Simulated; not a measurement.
# Calculated with an electronic-structure code: LaNiO3, settings compared

Run with:

```bash
dft run input.yaml --threads 1 --pin off --max-ram 2560MiB --backend cpu --events-out ev --progress --plain --runs-dir out
```

input.yaml:

```yaml
crystal:
  lattice:
    - [2.724408, 1.572936, 4.365174]
    - [-2.724408, 1.572936, 4.365174]
    - [0.0, -3.145873, 4.365174]
  atoms:
    - { symbol: La, position: [0.25, 0.25, 0.25] }
    - { symbol: La, position: [0.75, 0.75, 0.75] }
    - { symbol: Ni, position: [0.0, 0.0, 0.0] }
    - { symbol: Ni, position: [0.5, 0.5, 0.5] }
    - { symbol: O, position: [0.7903, 0.7097, 0.25] }
    - { symbol: O, position: [0.25, 0.7903, 0.7097] }
    - { symbol: O, position: [0.7097, 0.25, 0.7903] }
    - { symbol: O, position: [0.2097, 0.2903, 0.75] }
    - { symbol: O, position: [0.75, 0.2097, 0.2903] }
    - { symbol: O, position: [0.2903, 0.75, 0.2097] }
  symmetry: { tolerance: 0.0003 }
kpoints:
  mp_grid: { grid: [4, 4, 4], shift: [0, 0, 0] }
magnetization:
  spin_polarized: false
scf:
  occupations: { method: fermi_dirac }
hamiltonian:
  pseudopotentials: { kind: paw }
  xc: r2scan
basis:
  ecutwfc: 500
output:
  forces: true
  stress: true
  eigenvalues: true
```

Origin of the cell: a known structure type with other elements, at an estimated volume, so it need not be a known compound.

The smearing width isn't typed, so it takes its default of 0.1 eV.

Output of this run (shortened):

```
SCF iter   1: F=—  HF=-27640.031565 eV  Δρ=1.59e-2  dr2=3.02e-1  dr2_τ=4.42e-1  defer=4
SCF iter   2: F=—  HF=-27640.374955 eV  Δρ=1.03e-2  dr2=9.99e-2  dr2_τ=5.52e-3  defer=15
SCF iter   3: F=—  HF=-27640.370350 eV  Δρ=1.08e-2  dr2=8.38e-2  dr2_τ=1.38e-3  defer=15
SCF iter   4: F=—  HF=-27640.355994 eV  Δρ=3.19e-3  dr2=7.78e-3  dr2_τ=4.83e-4  defer=12
SCF iter   5: F=—  HF=-27640.355413 eV  Δρ=1.11e-3  dr2=1.77e-3  dr2_τ=5.38e-5  defer=8
SCF iter   6: F=—  HF=-27640.355205 eV  Δρ=8.04e-4  dr2=4.78e-4  dr2_τ=5.51e-5  defer=8
SCF iter   7: F=—  HF=-27640.355112 eV  Δρ=3.66e-4  dr2=1.31e-4  dr2_τ=4.42e-6  defer=8
SCF iter   8: F=—  HF=-27640.355090 eV  Δρ=1.56e-4  dr2=2.60e-5  dr2_τ=7.62e-7  defer=8
SCF iter   9: F=—  HF=-27640.355090 eV  Δρ=2.49e-5  dr2=6.21e-7  dr2_τ=1.31e-8  defer=8
SCF iter  10: F=-27640.355089 eV  HF=-27640.355089 eV  Δρ=2.93e-6  dr2=4.65e-9  dr2_τ=5.91e-10
SCF 1 converged in 10 iterations: F = -27640.355089 eV  dr2 = 4.65e-9
SCF converged after 10 iterations
Free energy (F): -27640.355089 eV
Harris-Foulkes:  -27640.355089 eV  (|F-HF|=9.75e-10)
Internal energy: -27640.245727 eV  (E = F + TS)
E sigma→0 (E₀):  -27640.300408 eV
Entropy (-TS):   -0.109362 eV (-10.936 meV/atom)
Fermi energy:    13.253114 eV
--- Per-component energies (eV) ---
  E_band       = -690.033010
  E_kinetic    = 1996.859487
  E_local      = -11544.142919  (includes V_loc(G=0)·N_el)
  E_nonlocal   = 1751.676268
  E_hartree    = 4836.765690
  E_xc         = -865.161006
  E_vxc        = -1189.943375  (∫ρ·V_xc dr)
  E_paw        = -15114.880507  (= ΣΔE_a)
  E_vpaw       = -1450.557293  (= ΣTr[D̂ρ^β])
  E_aug_tail   = 0.007356  (compensation charges beyond the density's cutoff)
  E_vtau       = 72.531497  (kinetic-family band-sum trace: ∫τ·v_τ [+ j·A + Jᵃ·Aᵃ] dr)
  E_ewald      = -8700.715338
  E_core_change = -0.654758  (= ΣΔE_core)
  E_smearing   = -0.109362  (= −TS)
  Σ components = -27640.355089   (vs F -27640.355089, Δ=0.00e0)
--- Forces (eV/Å), atoms counted from 1 ---
  atom   1  La     0.000000     0.000000     0.000000
[… 4 lines left out …]
  atom   6  O     -0.043447     0.075253     0.000000
  atom   7  O     -0.043447    -0.075253    -0.000000
  atom   8  O     -0.086894     0.000000     0.000000
  atom   9  O      0.043447    -0.075253    -0.000000
  atom  10  O      0.043447     0.075253     0.000000
  max |Σ_I F_I| component: 1.39e-17 eV/Å
--- Stress (GPa, compression-positive) ---
       -2.525975       0.000000       0.000000
        0.000000      -2.525975      -0.000000
        0.000000      -0.000000      -1.313518
  P = ⅓ Tr σ = -2.1218 GPa (-21.218 kbar)
```

The same input was run again with these changes:

1. `hamiltonian.dispersion` default → d3bjatm; `basis.ecutwfc` 500 → "40.4 Ry"; `scf.occupations.method` fermi_dirac → tetrahedron_uncorrected
2. `basis.ecutrho_ratio` default → 4; `hamiltonian.xc` r2scan → revpbe
3. `scf.lower_state_search` default → "off"
4. `scf.initial_density.chi_scale` default → 0.3

| run | end | SCF iterations | P (GPa) | max force component (eV/Å) | moment (μB) | ΔE(σ→0) (meV/atom) |
| --- | --- | --- | --- | --- | --- | --- |
| base | converged | 10 | -2.12 | 0.087 | – | 0 |
| 1 | converged | 10 | -3.35 | 0.110 | – | – |
| 2 | converged | 8 | 6.06 | 0.198 | – | – |
| 3 | converged | 10 | -2.12 | 0.087 | – | 0.00 |
| 4 | converged | 15 | -2.12 | 0.087 | – | 0.00 |

Energies are compared only where functional, datasets, charge and starting cell are the same.

Caveats of the base run: no spin polarisation, so a magnetic state may lie lower; no spin-orbit coupling, though heavy elements are present; the k mesh is coarse if the cell is a metal.

Run 2: forces of this functional can be a tenth off on datasets made under PBE.

The base run took 16 s on 1 thread of Intel(R) Xeon(R) Platinum 8259CL CPU @ 2.50GHz (Skylake/Cascade Lake) (shared host), peak memory 0.79 GiB, from the program's own first density.
